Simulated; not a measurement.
Bi4SeSO4 on the sites of the oxychalcogenide structure (relaxed group C2/m) was put through the program (plane waves). The geometry is the r2SCAN+rVV10 minimum.

The cell:
```cif
data_structure
_symmetry_space_group_name_H-M 'P 1'
_symmetry_Int_Tables_number 1
_cell_length_a 6.6115
_cell_length_b 6.6115
_cell_length_c 7.7027
_cell_angle_alpha 106.621
_cell_angle_beta 106.621
_cell_angle_gamma 33.874
_cell_volume 179.08
loop_
_atom_site_label
_atom_site_type_symbol
_atom_site_fract_x
_atom_site_fract_y
_atom_site_fract_z
_atom_site_occupancy
Bi1 Bi 0.35639 0.35639 0.17394 1
Bi2 Bi 0.64653 0.64653 0.32232 1
S1 S 0.00000 0.00000 0.00000 1
O1 O 0.75123 0.75123 0.12455 1
O2 O 0.25121 0.25121 0.37483 1
Bi3 Bi 0.35347 0.35347 0.67768 1
Bi4 Bi 0.64361 0.64361 0.82606 1
Se1 Se 0.00000 0.00000 0.50000 1
O3 O 0.74879 0.74879 0.62517 1
O4 O 0.24877 0.24877 0.87545 1
```

The log, with set-up remarks and timings taken out:
```
Functional definition: r2SCAN
Crystal: 10 atoms, lattice volume = 179.082 Å³
Basis set: ecut = 500 eV, 4505 PW (Γ)
Bands: 64, of which v1, the nominal top of the filled ones, is band 53 counted from 1 (52 counted from 0)
Symmetry: 4 space group operations
k-points: 76 of 144 (irreducible under 1 space group operation, time reversal used)
SCF 1 converged in 11 iterations: F = -58302.510218 eV  dr2 = 3.45e-11
SCF 1 converged in 5 iterations: F = -58302.148868 eV  dr2 = 5.47e-8
Free energy (F): -58302.510218 eV
Fermi energy:    10.556883 eV
--- Per-component energies (eV) ---
  E_band       = -674.159905
  E_kinetic    = 2133.365064
  E_local      = -9519.361959
  E_nonlocal   = 1885.899313
  E_hartree    = 3565.761926
  E_xc         = -1053.027252
  E_vxc        = -1253.763972
  E_paw        = -45928.694316
  E_vpaw       = -1129.986233
  E_vtau       = 78.161348
  E_ewald      = -9387.955371
  E_core_change = 1.499888
--- Dielectric response (ions clamped): 3 representative field directions + reference, inside a basis on a mesh of 600 k-points ---
  ε∞ (high-frequency dielectric tensor):
        9.072791     0.000000    -0.709608
        0.000000    11.117902     0.000000
       -0.709608     0.000000    10.838266
  Born effective charges Z* (e; rows j = field, columns β = displacement):
    site 0:
         5.37498    0.00000   -0.10715
         0.00000    6.01709    0.00000
        -0.05420    0.00000    6.10620
    site 1:
         5.51158    0.00000   -0.29676
         0.00000    5.97300    0.00000
        -0.38461    0.00000    5.71574
    site 2:
        -3.27740    0.00000    0.42936
         0.00000   -4.30864    0.00000
         0.46195    0.00000   -4.20615
    site 3:
        -3.84869    0.00000    0.02901
         0.00000   -3.80692    0.00000
        -0.07275    0.00000   -4.01114
    site 4:
        -3.80214    0.00000   -0.01121
         0.00000   -3.91873    0.00000
         0.13201    0.00000   -3.68061
    site 5:
         5.51158    0.00000   -0.29676
         0.00000    5.97300    0.00000
        -0.38461    0.00000    5.71574
    site 6:
         5.37498    0.00000   -0.10715
         0.00000    6.01709    0.00000
        -0.05420    0.00000    6.10620
    site 7:
        -3.19407    0.00000    0.34285
         0.00000   -4.22024    0.00000
         0.29712    0.00000   -4.05424
    site 8:
        -3.80214    0.00000   -0.01121
         0.00000   -3.91873    0.00000
         0.13201    0.00000   -3.68061
    site 9:
        -3.84869    0.00000    0.02901
         0.00000   -3.80692    0.00000
        -0.07275    0.00000   -4.01114
  ε∞ is read to err by 4.9e-2, Z* by 4.8e-2 e
```

**Question.** What input produced it? Give the YAML.

**Answer.**
```yaml
crystal:
  # lattice and atoms as above
kpoints:
  mp_grid: { grid: [6, 6, 4] }
hamiltonian:
  xc: r2scan
scf:
  occupations: { method: fixed }
dielectric: {}
```
The term E_vtau belongs to a meta-GGA, which reads the kinetic-energy density. A response with clamped ions alone is the dielectric block. This is the file that was run; thresholds and some counts can't be read off the log exactly.

**Question.** What wall time did it need on 1 × NVIDIA H100 80GB HBM3 with 2 threads of AMD EPYC 7R13 Processor (Zen 3), on a shared host, load about 1.3 per core, and what peak of host memory did it reach?

**Answer.** About 3.5 min, with a peak of 9.2 GiB.

The calculation is spin-unpolarised, and the structure need not be a phase that has been made.

For a response run the program warns that the ground state's bands aren't all converged, so ε∞ carries an extra error.
